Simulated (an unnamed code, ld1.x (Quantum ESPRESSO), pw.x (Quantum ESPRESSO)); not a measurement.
## Hf: does the RRKJ potential hold in the solid?

- Element: hafnium (Hf)
- Generator: ld1.x (Quantum ESPRESSO) 7.5
- Type: norm-conserving RRKJ (Kleinman–Bylander form)
- Functional: LDA (PW92)
- Relativity: scalar-relativistic
- Frozen core: [Xe] 4f14
- Valence charge: 4
- Reference configuration: 5d2 6s1 6p0 (charge +1)
- Partial waves: 6s (bound): rc 3.00 bohr; 6p (bound, empty): rc 2.90 bohr; 5d (bound): rc 1.65 bohr
- Local potential: all-electron potential smoothed inside 2.50 bohr (lloc = -2)
- Core correction: Bessel-smoothed model core inside 1.00 bohr
- rho0: 0.02

Atomic tests: cutoffs needed: 35 Ry and 55 Ry (the cutoffs (Ry, on a coarse ladder) from which the occupation-weighted sum of valence levels, in a spherical-Bessel basis at the reference potential, stays within 10 and 1 mRy of its value at 400 Ry); ghost test: no extra level below or beside the all-electron valence levels (s, p, d, f tested) (spherical-Bessel basis up to 400 Ry, 20 bohr box); largest excitation error: -304 meV (all-electron minus pseudo) for 5d1 6s0 6p0, out of 7 test configurations.

Crystal test: bcc Hf in pw.x 7.5, no spin, 13³ k-points, Fermi–Dirac smearing 0.01 Ry, cutoffs 70/280 Ry. The reference is all-electron LAPW (unnamed code) with the same functional, mesh and smearing; V0 and B0 come from Birch–Murnaghan fits to the pressures at five volumes. Errors are pseudo minus all-electron; Δ is the rms difference of the E(V) curves that follow from these fits, minima aligned, over ±6 % about the mean V0. Mesh and smearing are coarse, so the numbers serve the comparison and aren't converged zero-temperature values; the lattice is a test structure that the element need not adopt.

```csv
V (Å³/atom),P all-electron (GPa),P pseudo (GPa)
19.524,5.88,2.08
20.038,2.65,-1.02
20.552,-0.24,-3.80
21.066,-2.84,-6.30
21.580,-5.17,-8.54
```

All-electron: a0 = 3.449 Å (V0 = 20.51 Å³/atom), B0 = 110.4 GPa.

Pseudopotential: mean pressure error (GPa): -3.57; a0 (Å): 3.412; a0 error (%): -1.06; B0 error (%): +6.5; Δ (meV/atom): 16.0. The largest radius (3.00 bohr) exceeds half the bond length (2.82 bohr), so the spheres overlap, which is one possible source of error among others. This is a poor potential for the solid. The logarithmic derivative shows an extra or strongly shifted pseudo pole above the reference energy (s near 1.10 Ry).

**Question.** At the middle volume, how do free energy and pressure move when the wave cutoff is lowered (ecutrho kept at four times it)?

**Answer.**

| cutoff (Ry) | shift of F (meV/atom) | shift of P (GPa) |
| --- | --- | --- |
| 32 | +126.2 | +0.20 |
| 42 | +72.6 | -1.04 |
| 56 | +10.3 | -0.54 |

The run at the middle volume (84 k-points, 7 iterations) took about 5.7 s on one core of a shared host (Intel(R) Xeon(R) 6975P-C, 192 threads, 378 GiB, load 89).
